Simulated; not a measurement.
The calculation used DFT PBE, scalar-relativistic, plane waves, PAW. Settings: cutoff 420 eV, Γ-centred meshes spaced at most about 0.3 Å⁻¹, and about 0.25 Å⁻¹ or finer for metals (2π included), Gaussian smearing. No spin polarisation.

All energies are static (0 K, no zero-point motion).

Two forms of MgTi3O4 were relaxed alike.

A.

```
CELL_PARAMETERS angstrom
3.14814 -4.26955 0.00000
3.14814 4.26955 0.00000
0.00000 0.00000 2.90027
ATOMIC_POSITIONS crystal
Mg 0.00000 0.00000 0.00000
Ti 0.50000 0.50000 0.00000
Ti 0.50000 0.00000 0.50000
Ti 0.00000 0.50000 0.50000
O 0.23869 0.76131 0.00000
O 0.22875 0.22875 0.50000
O 0.77126 0.77126 0.50000
O 0.76131 0.23869 0.00000
```

B.

```
CELL_PARAMETERS angstrom
2.82632 0.00000 0.00000
-1.41316 2.44767 0.00000
0.00000 0.00000 11.22393
ATOMIC_POSITIONS crystal
Mg 0.00000 0.00000 0.00000
Ti 0.00000 0.00000 0.50000
Ti 0.00000 0.00000 0.24445
Ti 0.00000 0.00000 0.75555
O 0.33333 0.66667 0.88668
O 0.33333 0.66667 0.37372
O 0.66667 0.33333 0.11332
O 0.66667 0.33333 0.62628
```

Question: Which is lower in energy, and by how much?

Answer: B is lower, by 11 meV/atom. A has Mg and Ti ordered on rock salt sites, space group Cmmm (No. 65), 9.7 Å³/atom and no gap on its mesh; B has space group P-3m1 (No. 164), 9.7 Å³/atom and no gap. In A, Mg is surrounded by 6 O at 2.04 Å, 2 Mg at 2.90 Å and 10 Ti at 3.02–3.15 Å; Ti on a site of symmetry mmm is surrounded by 6 O at 2.23–2.24 Å, 10 Ti at 2.90–3.02 Å and 2 Mg at 3.15 Å; O on a site of symmetry m2m is surrounded by 1 Mg at 2.04 Å and 5 Ti at 2.14–2.23 Å; 2 more sites not described. In B, around Mg lie 6 O at 2.07 Å and 2 Ti at 2.74 Å; Ti on a site of symmetry -3m has 6 O at 2.16 Å and 8 Ti at 2.83–2.87 Å; around O on its first site lie 3 Mg at 2.07 Å and 3 Ti at 2.20 Å; 2 more sites not described. Both come from invented guesses.

The k mesh leaves some 4 meV/atom of noise in the energy of each metallic cell. In such compounds of Ti a zero gap at this level may well be an artefact, since no Hubbard U is applied. A magnetic state wasn't ruled out in cells without spin, among them Cmmm, P-3m1. Cells relaxed within their symmetry can be saddle points.
